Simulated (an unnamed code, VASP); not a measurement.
## One calculation of BAs, two programs

```
CELL_PARAMETERS angstrom
3.37526 0.00000 0.00000
-1.68763 2.92306 0.00000
0.00000 0.00000 28.00000
ATOMIC_POSITIONS crystal
B 0.33333 0.66667 0.50000
As 0.66667 0.33333 0.50000
```

The cell was built by a generator and needn't be a form met in nature.

Alike in both runs: functional PBE; dispersion D3(BJ); k mesh 9 × 9 × 1; occupations gaussian, width 0.02 eV; no spin polarisation.

The unnamed code relaxed the structure, and its values are those at the end. VASP's run is a single point on that final structure, the one shown.

|  | VASP | unnamed code |
| --- | --- | --- |
| version | VASP 6.6.1 | unnamed code |
| potentials or method | VASP PAW PBE potentials, release 64 (B, As) | scalar-relativistic, plane waves, PAW |
| plane-wave cutoff (eV) | 520 | 420 |
| valence electrons in the cell | 8 | 18 |

```csv
,VASP,unnamed code,unnamed code less VASP
gap on the k mesh at the Fermi level (eV),0.74,0.75,+0.010
least direct gap on the mesh (eV),0.74,0.75,+0.010
```

The two sets of potentials don't hold the same shells in valence. The unnamed code warned: «structure_snapped_to_symmetry».

Expect the measured gap to be larger: semilocal functionals such as PBE lack the derivative discontinuity.
